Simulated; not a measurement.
# Pressure against volume in MoW₄

The structure comes from a proposed guess, relaxed at this level; another structure or a mixture of phases may lie lower.

Method: DFT PBE, scalar-relativistic, plane waves, PAW. Settings of the last relaxation (5-atom cell): 420 eV, 10×10×10 k points, Gaussian smearing of 0.10 eV, no spin polarisation.

```xyz
5
Lattice="-3.5523 3.5523 1.5916 3.5523 -3.5523 1.5916 3.5523 3.5523 -1.5916" Properties=species:S:1:pos:R:3 pbc="T T T"
Mo    0.0000    0.0000    0.0000
W     0.7092    2.1302    1.5916
W     1.4221    4.2615    0.0000
W     2.1302   -0.7092    1.5916
W     2.8431    1.4221    0.0000
```

The cell was set to several volumes, with shape and atoms relaxed at each where symmetry leaves them free. Pressure is positive in compression, and energies count from the lowest row. No row has a gap on its mesh.

```csv
row,V (Å³/atom),P (GPa),ΔE (meV/atom)
1,14.139,49.04,265.6
2,14.621,33.91,141.1
3,15.103,?,?
4,15.585,9.57,14.0
5,16.067,-0.01,0.0
6,16.549,-8.19,12.7
7,17.031,-15.19,48.2
8,17.674,-22.93,125.2
```

Task: Find B = −V·ΔP/ΔV from rows 4 and 6 and from rows 1 and 2, and from the two its slope B′ and its value B0 at zero pressure.

Result: Rows 4 and 6 give −(15.585 + 16.549)/2 × (-8.19 − (9.57))/(16.549 − 15.585) = 296.0 GPa at a mean pressure of 0.69 GPa. Rows 1 and 2 give −(14.139 + 14.621)/2 × (33.91 − (49.04))/(14.621 − 14.139) = 451.4 GPa at a mean pressure of 41.47 GPa. So B′ = (451.4 − 296.0)/(41.47 − (0.69)) = 3.81 and B0 = 296.0 − 3.81 × (0.69) = 293.4 GPa. A third-order Birch–Murnaghan fit to all the energies gives B0 = 294.8 GPa and B′ = 4.2.

Task: Estimate the pressure and energy of row 3.

Result: From row 5, V0 = 16.067 × (1 + (-0.01)/293.4) = 16.066 Å³/atom. Murnaghan's form P = (B0/B′)·[(V0/V)^B′ − 1] gives (293.4/3.81) × [(16.066/15.103)^3.81 − 1] = 20.45 GPa; the computed pressure is 20.80 GPa, so the estimate is off by -0.35 GPa. The work of compression from row 4, with the mean of the two pressures, gives ΔE = 14.0 + (20.45 + 9.57)/2 × (15.585 − 15.103)/160.2 × 1000 = 59.2 meV/atom (1 eV/Å³ = 160.2 GPa); the computed value is 59.2 meV/atom.

Spin–orbit coupling, which can matter for W, is left out. All volumes keep the k mesh of the relaxed cell. A later test with randomly moved atoms came back to the same energy, though modes that don't fit the test's cell weren't probed.

Wall-clock times with 5 atoms in the input, where recorded: PBE cell relaxation (2 runs), 28 s to 1.8 min each; PBE fixed-volume relaxation (7 runs), 86 s to 1.8 min each. They ran on one thread of AMD EPYC 7R43 (Zen 3). Launch command: `dft run input.yaml --threads 1 --pin off --max-ram 2560MiB --backend cpu --events-out ev --progress --plain --runs-dir out`. This isn't a like-for-like benchmark. The hosts were shared with other jobs. The program was a development build.
